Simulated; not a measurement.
Fluorite MgBr2, relaxed with r2SCAN: 8 runs in a PAW code, each a construction of maximally localised Wannier functions. Space group Fm-3m (No. 225), cubic; conventional cell a = 6.803 Å, 26.23 Å³ an atom. Around Mg lie 8 Br at 2.95 Å; around Br lie 4 Mg at 2.95 Å. These are computed values for a spin-unpolarised cell that may be hypothetical; none is a measurement.

```yaml
crystal:
  lattice:
    - [0.00000, 3.40130, 3.40130]
    - [3.40130, 0.00000, 3.40130]
    - [3.40130, 3.40130, 0.00000]
  atoms:
    - { symbol: Mg, position: [0.00000, 0.00000, 0.00000] }
    - { symbol: Br, position: [0.25000, 0.25000, 0.25000] }
    - { symbol: Br, position: [0.75000, 0.75000, 0.75000] }
```

Windows count from the top of the filled bands; a dash means that no such window was set (without an outer window there is no disentanglement). Rows marked drawn have settings drawn at random (some not listed).

```json
{"functional": "PBE", "SCF mesh": "6×6×6", "trial orbitals": "Br s, Br p", "functions": "8", "mesh": "4×4×4", "window (eV)": "–", "frozen (eV)": "–", "settings": "drawn", "Ω total (Å²)": "10.11", "Ω invariant (Å²)": "8.65", "largest spread (Å²)": "1.26", "least projectability": "0.91", "interpolation miss of the model's filled bands (eV, to the nearest computed level)": "0.062"}
{"functional": "PBE", "SCF mesh": "6×6×6", "trial orbitals": "Br s, Br p", "functions": "8", "mesh": "6×6×6", "window (eV)": "–", "frozen (eV)": "–", "settings": "chosen", "Ω total (Å²)": "10.48", "Ω invariant (Å²)": "9.02", "largest spread (Å²)": "1.31", "least projectability": "0.91", "interpolation miss of the model's filled bands (eV, to the nearest computed level)": "0.014"}
{"functional": "PBE", "SCF mesh": "6×6×6", "trial orbitals": "Br p", "functions": "6", "mesh": "4×4×4", "window (eV)": "–", "frozen (eV)": "–", "settings": "chosen", "Ω total (Å²)": "10.56", "Ω invariant (Å²)": "10.39", "largest spread (Å²)": "1.76", "least projectability": "0.85", "interpolation miss of the model's filled bands (eV, to the nearest computed level)": "0.064"}
{"functional": "r2SCAN", "SCF mesh": "6×6×6", "trial orbitals": "Br s, Br p", "functions": "8", "mesh": "4×4×4", "window (eV)": "–", "frozen (eV)": "–", "settings": "chosen", "Ω total (Å²)": "9.80", "Ω invariant (Å²)": "8.32", "largest spread (Å²)": "1.22", "least projectability": "0.93", "interpolation miss of the model's filled bands (eV, to the nearest computed level)": "0.044"}
{"functional": "r2SCAN", "SCF mesh": "6×6×6", "trial orbitals": "Br p", "functions": "6", "mesh": "4×4×4", "window (eV)": "–", "frozen (eV)": "–", "settings": "chosen", "Ω total (Å²)": "10.21", "Ω invariant (Å²)": "10.08", "largest spread (Å²)": "1.70", "least projectability": "0.86", "interpolation miss of the model's filled bands (eV, to the nearest computed level)": "0.045"}
{"functional": "HSE06", "SCF mesh": "4×4×4", "trial orbitals": "Br s, Br p", "functions": "8", "mesh": "4×4×4", "window (eV)": "–", "frozen (eV)": "–", "settings": "chosen", "Ω total (Å²)": "9.81", "Ω invariant (Å²)": "8.35", "largest spread (Å²)": "1.23", "least projectability": "0.93", "interpolation miss of the model's filled bands (eV, to the nearest computed level)": "–"}
{"functional": "PBE", "SCF mesh": "6×6×6", "trial orbitals": "Mg s, Br p", "functions": "7", "mesh": "4×4×4", "window (eV)": "-21.0 to +14.9", "frozen (eV)": "–", "settings": "drawn", "Ω total (Å²)": "9.47", "Ω invariant (Å²)": "9.41", "largest spread (Å²)": "2.05", "least projectability": "0.61", "interpolation miss of the model's filled bands (eV, to the nearest computed level)": "1.352"}
{"functional": "PBE", "SCF mesh": "6×6×6", "trial orbitals": "Mg s, Br p (plain search)", "functions": "7", "mesh": "4×4×4", "window (eV)": "-10.0 to +13.8", "frozen (eV)": "-7.0 to +2.6", "settings": "drawn", "Ω total (Å²)": "12.70", "Ω invariant (Å²)": "12.38", "largest spread (Å²)": "2.72", "least projectability": "0.44", "interpolation miss of the model's filled bands (eV, to the nearest computed level)": "0.033"}
```

2 of the rows take their functions from a window without a frozen part or with a poor projection: such a subspace needn't follow the bands named, so its spread can't be set beside the others.

A dash in the last column means that the miss wasn't evaluated.

Spin-orbit coupling is left out.

Run times: 8 timed runs behind this (inputs of 3 atoms) needed 1.5 to 26 s of wall time each (median 2.7 s), on 4 threads of Arm Neoverse V1. Launch command: `dft run input.yaml --threads 4 --pin off --max-ram 3686MiB --backend cpu --events-out ev --progress --plain --runs-dir out`. The hosts were shared, so the times are rough. The program was a development build.
